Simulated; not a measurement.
Energy ranking of MgC2 structures

These are results of DFT PBE, scalar-relativistic, plane waves, PAW, not measurements. All cells share a 420 eV cutoff and Γ-centred k meshes spaced at most about 0.3 Å⁻¹ (about 0.25 or finer for metals, 2π included). No spin polarisation.

The zero of energy is the elements' standard structures at the same level; no fitted shifts are applied.

All energies are static (0 K, no zero-point motion). Larger cells and other orderings weren't all tried, so the list isn't exhaustive. Weakly bound directions are ill-defined at this level, which has no dispersion term (P6/mmm), and this can change margins and order among such cells. Kohn–Sham gaps at this level usually fall short of measured ones. The reference form of C is held partly by dispersion forces, which this level lacks.

Invented guesses were relaxed alike, and ends that match in structure were merged. ΔE counts from the first row. Coordination counts C atoms around Mg (those within 1.25 times the shortest such distance or 1.15 times the sum of covalent radii; a plus sign parts nearer from farther groups). The ends were matched against large subsets of the Crystallography Open Database and the Materials Project, so a missing match doesn't prove that a structure is unreported.

```csv
#,reached from,type and space group,atoms,Å³/atom,coordination,ΔE (meV/atom),gap on mesh (eV),in databases
1,LuCd2 type (P-3m1),P-3m1 (No. 164),3,8.4,Mg 6+6,0,0.14,no match
2,random cell,P6/mmm (No. 191),3,69.5,Mg 2,380,3.98,no match
3,Ga2Cu type (P4/mmm),P4/mmm (No. 123),3,12.4,Mg 8,467,0.00,no match
4,random cell,"fluorite, Fm-3m (No. 225)",3,11.1,Mg 8,1782,0.00,no match
5,random cell,"anti-cuprite, Pn-3m (No. 224)",6,18.8,Mg 4,2877,0.00,no match
```

The lowest: Space group P-3m1 (No. 164), trigonal, a = 2.647 Å, c = 4.159 Å. Mg has 6 C at 2.39 Å, 6 Mg at 2.65 Å and 6 C at 2.78 Å; C has 3 C at 1.60 Å and 3 Mg at 2.39 Å. Its energy over the elements is +0.627 eV/atom. The separate elements lie lower, so it is unstable against them. An observed structure of this formula, if there is one, may be missing.

Space group P-3m1 (No. 164). a = 2.647 Å, b = 2.647 Å, c = 4.159 Å, α = 90.00°, β = 90.00°, γ = 120.00°
```tsv
atom	site	symmetry	x	y	z
Mg	1a	-3m.	0.0000	0.0000	0.0000
C	2d	3m.	0.6667	0.3333	0.5587
```

The second: Space group P6/mmm (No. 191), hexagonal, a = 6.752 Å, c = 5.279 Å. Mg has 2 C at 2.02 Å; C is surrounded by 1 C at 1.24 Å and 1 Mg at 2.02 Å. Counting C atoms around Mg, the first has Mg 6+6 and the second has Mg 2. The first holds C–C nets (shortest 1.60 Å); the second holds C–C pairs (shortest 1.24 Å). Cells relaxed within their symmetry can be saddle points.

```cif
data_structure
_symmetry_space_group_name_H-M 'P6/mmm'
_symmetry_Int_Tables_number 191
_cell_length_a 6.7525
_cell_length_b 6.7525
_cell_length_c 5.2789
_cell_angle_alpha 90.000
_cell_angle_beta 90.000
_cell_angle_gamma 120.000
_cell_volume 208.45
loop_
_atom_site_label
_atom_site_type_symbol
_atom_site_symmetry_multiplicity
_atom_site_Wyckoff_symbol
_atom_site_fract_x
_atom_site_fract_y
_atom_site_fract_z
_atom_site_occupancy
Mg1 Mg 1 b 0.00000 0.00000 0.50000 1
C1 C 2 e 0.00000 0.00000 0.11745 1
```

Some candidate types were left out of the draw beforehand, so a known form may be missing.
